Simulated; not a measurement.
**A plane-wave run on EuCl$_{2}$**

input.yaml

```yaml
crystal:
  lattice:
    - [0.0, 3.43501407, 3.43501407]
    - [3.43501407, 0.0, 3.43501407]
    - [3.43501407, 3.43501407, 0.0]
  atoms:
    - { symbol: Eu, position: [0.0, 0.0, 0.0], spin: 7.0 }
    - { symbol: Cl, position: [0.25, 0.25, 0.25] }
    - { symbol: Cl, position: [0.75, 0.75, 0.75] }
kpoints:
  mp_grid: { grid: [6, 6, 6], shift: [0, 0, 0] }
  band_path:
    path:
      - [0.0, 0.0, 0.0]
      - [0.5, 0.0, 0.5]
      - [0.625, 0.25, 0.625]
      - [0.375, 0.375, 0.75]
      - [0.0, 0.0, 0.0]
      - [0.5, 0.5, 0.5]
      - [0.5, 0.25, 0.75]
      - [0.5, 0.0, 0.5]
    npoints: 8
magnetization:
  spin_polarized: true
scf:
  occupations: { method: fermi_dirac }
  lower_state_search: "off"
  max_iter: 200
hamiltonian:
  pseudopotentials: { kind: paw }
  xc: pbe
  hubbard:
    projectors: all-electron-ortho-atomic
    sites: [{ species: Eu, l: f, u_eff: 4.48 }]
basis:
  ecutwfc: 420
  fft_grid_basis: typed
output:
  forces: true
  stress: true
  eigenvalues: true
  bader: true
  populations: true
  elf: true
  write_potential: true
  volumetric_format: npy
  dos:
    e_range: [-12, 8]
    de: 0.05
    projected: { site_lists: { Cl: [Cl], Eu: [Eu] } }
checkpoint:
  read: saved_state
```

The saved state is an earlier solution for the same cell, perhaps on another mesh. Magnetic state (reached from a saved solution, and it need not be the lowest): Eu1 up.

Excerpt of what it printed:

```
Eu: projections on atomic orbitals take those of the free atom [Kr 4d10] 4f7 5s2 5p6 5d0 6s2, of charge +0.00 (hamiltonian.pseudopotentials.projection_atoms); the dataset's partial waves leave at most 1.0e-3 of an orbital's norm unspanned inside its sphere
Cl: projections on atomic orbitals take those of the free atom [Ne] 3s2 3p5, of charge +0.00 (hamiltonian.pseudopotentials.projection_atoms); the dataset's partial waves leave at most 2.1e-7 of an orbital's norm unspanned inside its sphere
Pseudopotentials: kind: paw
Pseudopotential: Eu, paw, valence charge 17, recommended cutoff 420 eV (normal), Eu.paw
Pseudopotential: Cl, paw, valence charge 7, recommended cutoff 420 eV (normal), Cl.paw
Functional definition: PBE
  exchange = pbe_x(kappa = kappa, mu = beta*pi^2/3)
  correlation = pbe_c(beta = beta)
Crystal: 3 atoms, lattice volume = 81.062 Å³
Basis set: ecut = 420 eV, 1591 PW (Γ), exchange–correlation on 72×72×72 points (8 copies of the dense FFT grid, shifted against one another)
Bands: 23, of which v1, the nominal top of the filled ones, is band 16 counted from 1 (15 counted from 0)
Symmetry: 48 space group operations
Space group: Fm-3m (ITA 225), of the structure as read, at distance tolerance 4.3e-5 Å
Magnetic group: BNS 225.116 (UNI 1618), of the structure as read, at distance tolerance 4.3e-5 Å
k-points: 16 of 216
Initial density: read from a saved state, or passed on in memory by an earlier SCF of this step, an earlier step, the calling program or the single point that the run made first
Starting moments: Σ|m| = 7 μB on 1 of 3 sites; this step starts from the density that it was given
Functional: x = pbe(κ = 0.804, μ = 0.2195), c = pbe(β = 0.0667)
SCF iter   1: F=—  Δρ=2.95e-3  dr2=4.34e-3  dr2_m=1.77e-3  M=7.000 μB ∫|m|=7.079 μB
SCF iter   2: F=—  Δρ=1.23e-3  dr2=1.69e-4  dr2_m=3.76e-4  M=7.000 μB ∫|m|=7.081 μB
SCF iter   3: F=—  Δρ=7.89e-4  dr2=4.44e-5  dr2_m=1.67e-4  M=7.000 μB ∫|m|=7.081 μB
SCF iter   4: F=—  Δρ=3.40e-4  dr2=2.35e-6  dr2_m=7.09e-5  M=7.000 μB ∫|m|=7.081 μB
SCF iter   5: F=—  Δρ=2.92e-5  dr2=9.07e-7  dr2_m=2.11e-7  M=7.000 μB ∫|m|=7.082 μB
SCF iter   6: F=—  Δρ=1.98e-5  dr2=5.47e-7  dr2_m=1.01e-7  M=7.000 μB ∫|m|=7.082 μB
SCF iter   7: F=—  Δρ=3.87e-6  dr2=1.93e-8  dr2_m=4.87e-9  M=7.000 μB ∫|m|=7.083 μB
SCF iter   8: F=—  Δρ=1.49e-6  dr2=3.13e-9  dr2_m=6.26e-10  M=7.000 μB ∫|m|=7.083 μB
SCF iter   9: F=—  Δρ=1.02e-6  dr2=2.38e-9  dr2_m=1.86e-10  M=7.000 μB ∫|m|=7.083 μB
SCF iter  10: F=—  Δρ=1.01e-6  dr2=1.15e-9  dr2_m=4.54e-10  M=7.000 μB ∫|m|=7.083 μB
SCF iter  11: F=-10932.5344 eV  Δρ=6.60e-7  dr2=4.26e-10  dr2_m=1.03e-10  M=7.000 μB ∫|m|=7.083 μB
Magnetization: 7.0000 μB (19.0000 up, 12.0000 down)
Absolute magnetization: 7.0826 μB (∫|ρ↑−ρ↓|, with the PAW one-centre terms)
Spin contamination: 0.0063 ħ² per cell (⟨S²⟩ above its minimum at these occupations)
Per-site moments (μB) at R_I (Å): [(6.8832, 1.2271), (-0.0150, 1.2271), (-0.0150, 1.2271)]
Free energy (F): -10932.5344 eV
Harris-Foulkes:  -10932.5344 eV  (|F-HF|=3.82e-11)
Internal energy: -10932.5344 eV  (E = F + TS)
E sigma→0 (E₀):  -10932.5344 eV
Entropy (-TS):    0.0000 eV (-0.000 meV/atom)
Fermi energy:    8.3577 eV
--- Per-component energies (eV) ---
  E_band       = -76.3891
  E_kinetic    = 673.2352
  E_local      = -2738.5124  (includes V_loc(G=0)·N_el)
  E_nonlocal   = 540.8813
  E_hartree    = 1067.3012
  E_xc         = -391.7411
  E_vxc        = -447.3114  (∫ρ·V_xc dr)
  E_hubbard    = 0.0585  (on-site DFT+U / exact-exchange correction)
  E_vhub       = -15.5819  (the Hubbard potential's part of the band-sum identity)
  E_paw        = -7712.2723  (= ΣΔE_a)
  E_vpaw       = -223.7035  (= ΣTr[D̂ρ^β])
  E_aug_tail   = 0.0002  (compensation charges beyond the density's cutoff)
  E_ewald      = -2371.4851
  E_smearing   =  0.0000  (= −TS)
--- Stress (GPa, compression-positive) ---
        2.5170       0.0000       0.0000
        0.0000       2.5170       0.0000
        0.0000       0.0000       2.5170
  P = ⅓ Tr σ = 2.5170 GPa (25.170 kbar)
--- Löwdin populations: 3 sites ---
  site symbol       q [e]    m [muB]
     0     Eu     16.4779     7.0299
     1     Cl      7.2382    -0.0191
     2     Cl      7.2382    -0.0191
  spilling = 0.0015 (of n_electrons = 31.0000)
```

Origin: a known structure type with other elements, at an estimated volume, so it need not be a known compound.

Time and hardware: the run behind this (3 atoms in its input) needed 27 s of wall time on one thread (processor not recorded). The program was a development build.
